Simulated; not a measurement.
Two states of FeO

```yaml
crystal:
  lattice:
    - [4.38237, 2.19119, 2.19119]
    - [2.19119, 4.38237, 2.19119]
    - [2.19119, 2.19119, 4.38237]
  atoms:
    - { symbol: Fe, position: [0.00000, 0.00000, 0.00000] }
    - { symbol: Fe, position: [0.50000, 0.50000, 0.50000] }
    - { symbol: O, position: [0.25000, 0.25000, 0.25000] }
    - { symbol: O, position: [0.75000, 0.75000, 0.75000] }
```

Level: PBE, with U_eff = 4.41 eV on Fe d (all-electron-ortho-atomic projectors); 420 eV; 7×7×7 (shifted by 0.5, 0.5, 0.5 steps) mesh; gaussian occupations (width 0.0462 eV); the program, fixed geometry.

State A: Fe1 up, Fe2 down (collinear spin). State B: Fe1 up, Fe2 up (collinear spin).

Problem. Which state is lower, and how do they differ?

Solution. State A is lower by 21.0 meV an atom at zero smearing.

```csv
state,free energy (meV/atom),largest moment in a small sphere (μB),net moment (μB/cell),gap on mesh (eV),pressure (GPa),largest force (eV/Å)
A,0.0,3.46,0.00,1.91,2.2,0.27
B,21.0,3.51,8.00,0.98,3.5,0.31
```

Origin: a known structure type with other elements, at an estimated volume, so it need not be a known compound. Caveats: gaps of Fe, Co and Ni magnets come out low on these datasets; the state breaks the symmetry of the cell; an odd or shifted mesh can miss the band edges, so this level's true gap may be smaller.

Time and hardware: of two timed runs behind this (inputs of 4 atoms), the shorter took 71 s of wall time and the longer 86 s, on one thread (processor not recorded). The program was a development build.
